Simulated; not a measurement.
Computed with DFT PBE, scalar-relativistic, plane waves, PAW. Settings: cutoff 420 eV, Γ-centred meshes spaced at most about 0.3 Å⁻¹, and about 0.25 Å⁻¹ or finer for metals (2π included), Gaussian smearing. No spin polarisation.

Temperature and zero-point effects are left out.

Two forms of Sc7W were relaxed alike.

A.

```yaml
crystal:
  lattice:
    - [6.44813, 0.00000, 0.00000]
    - [-3.22406, 5.58424, 0.00000]
    - [0.00000, 0.00000, 4.99049]
  atoms:
    - { symbol: Sc, position: [0.00344, 0.50172, 0.50000] }
    - { symbol: Sc, position: [0.49828, 0.50172, 0.50000] }
    - { symbol: Sc, position: [0.49828, 0.99656, 0.50000] }
    - { symbol: Sc, position: [0.15928, 0.31856, 0.00000] }
    - { symbol: Sc, position: [0.15928, 0.84072, 0.00000] }
    - { symbol: Sc, position: [0.68144, 0.84072, 0.00000] }
    - { symbol: Sc, position: [0.66667, 0.33333, 0.00000] }
    - { symbol: W, position: [0.00000, 0.00000, 0.50000] }
```

B.

```yaml
crystal:
  lattice:
    - [-3.55059, 3.55059, 3.55059]
    - [3.55059, -3.55059, 3.55059]
    - [3.55059, 3.55059, -3.55059]
  atoms:
    - { symbol: Sc, position: [0.50000, 0.50000, 0.50000] }
    - { symbol: Sc, position: [0.00000, 0.00000, 0.50000] }
    - { symbol: Sc, position: [0.00000, 0.50000, 0.00000] }
    - { symbol: Sc, position: [0.50000, 0.00000, 0.00000] }
    - { symbol: Sc, position: [0.00000, 0.50000, 0.50000] }
    - { symbol: Sc, position: [0.50000, 0.00000, 0.50000] }
    - { symbol: Sc, position: [0.50000, 0.50000, 0.00000] }
    - { symbol: W, position: [0.00000, 0.00000, 0.00000] }
```

Question: Which would you expect to be lower, and how large is the difference?

Answer: A is lower, by 134 meV/atom. A has space group P-6m2 (No. 187), 22.5 Å³/atom and no gap on its mesh; B has space group Im-3m (No. 229), 22.4 Å³/atom and no gap. Counting all near atoms (those within 1.25 times the shortest distance at each site; a plus sign parts nearer from farther groups), A has Sc 12, W 12 and B has Sc 8+6, W 8+6. Even the lower one lies +0.13 eV/atom against the reference forms of the elements (uncorrected), so neither is stable at this level. In A, Sc on a site of symmetry mm2 is surrounded by 10 Sc at 3.12–3.26 Å and 2 W at 3.22 Å; Sc on a second site of symmetry mm2 has 2 W at 3.06 Å and 10 Sc at 3.08–3.37 Å; around W lie 12 Sc at 3.06–3.22 Å; 1 more site not described. In B, Sc on a site of symmetry -3m has 2 W at 3.07 Å, 6 Sc at 3.07 Å and 6 Sc at 3.55 Å; around Sc on a site of symmetry 4/mmm lie 8 Sc at 3.07 Å, 2 W at 3.55 Å and 4 Sc at 3.55 Å; W is surrounded by 8 Sc at 3.07 Å and 6 Sc at 3.55 Å. Both come from invented guesses. The lowest form computed isn't among them: it has space group P-3m1 (No. 164), 23.4 Å³/atom and lies 19 meV/atom below the best shown.

Spin–orbit coupling, which can matter for W, is left out. Cells relaxed within their symmetry can be saddle points. Some structure types and database cells were kept out of the candidates from the start, so a known form may be missing.
